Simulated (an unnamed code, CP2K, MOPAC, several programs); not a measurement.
Energy against volume for InBAs2, ordered on the zincblende lattice (P-4m2) with 4 atoms a cell, at fixed shape and fractional coordinates, computed by several methods (PBE and r2SCAN, where shown, with plane waves in the unnamed code); the cell shown is that of r2SCAN. With free coordinates or axes held, a curve is too stiff, and on another method's shape its minimum isn't the method's own volume. It is tetragonal, P-4m2 (No. 115); a = 3.758 Å, c = 5.760 Å in the conventional setting, 20.33 Å³ an atom. B is surrounded by 4 As at 2.19 Å; As is surrounded by 2 B at 2.19 Å and 2 In at 2.57 Å; In is surrounded by 4 As at 2.57 Å. These are computed values for a spin-unpolarised cell that may be hypothetical; none is a measurement. Energies count from each curve's lowest point; fits are third-order Birch-Murnaghan.

```
B As In
1.0
     3.75787    0.00000    0.00000
     0.00000    3.75787    0.00000
     0.00000    0.00000    5.75974
B As In
1 2 1
Direct
  0.00000 0.00000 0.00000
  0.00000 0.50000 0.19438
  0.50000 0.00000 0.80562
  0.50000 0.50000 0.50000
```

**Question.** r2SCAN, on the shape of its own relaxed cell, gives
```
V (Å³/atom)  E (meV/atom)
     19.114         21.57
     19.724          5.06
     20.334          0.00
     20.944          4.41
     21.554         16.87
```
What equilibrium volume and bulk modulus follow?

**Answer.** V₀ = 20.34 Å³ an atom and B₀ = 83 GPa.

**Question.** PM7 (MOPAC), on the shape of the cell shown, as a cluster of 72 atoms at the zone centre, gives
```tsv
V (Å³/atom)	E (meV/atom)
17.894	54.72
19.114	0.00
20.334	25.60
21.554	108.14
22.774	231.12
```
What equilibrium volume and bulk modulus follow?

**Answer.** V₀ = 19.27 Å³ an atom and B₀ = 158 GPa.

PBE/SZV (CP2K), on the shape of the cell shown:

| V (Å³/atom) | E (meV/atom) |
| --- | --- |
| 17.894 | 240.26 |
| 19.114 | 101.99 |
| 20.334 | 27.61 |
| 21.554 | 0.00 |
| 22.774 | 5.66 |

V₀ = 21.91 Å³ an atom and B₀ = 72 GPa.

PBE/DZVP (CP2K), on the shape of the cell shown:
```csv
V (Å³/atom),E (meV/atom)
17.894,150.31
19.114,50.21
20.334,5.15
21.554,0.00
22.774,23.82
```
V₀ = 21.12 Å³ an atom and B₀ = 73 GPa.

**Question.** PBE, on the shape of its own relaxed cell, gives
```tsv
V (Å³/atom)	E (meV/atom)
19.603	19.50
20.229	4.62
20.854	0.00
21.480	4.14
22.106	15.69
```
What equilibrium volume and bulk modulus follow?

**Answer.** V₀ = 20.85 Å³ an atom and B₀ = 74 GPa.

Wall times, where recorded: PBE single point in the unnamed code (5 runs, 4 atoms), 0.99 to 1.1 s each on 2 threads; r2SCAN single point in the unnamed code (5 runs, 4 atoms), 2.8 to 3 s each on 2 threads. They ran on AMD EPYC 9R45 (Zen 5). The times give a sense of scale. The hosts were shared, and the unnamed code was a development build.
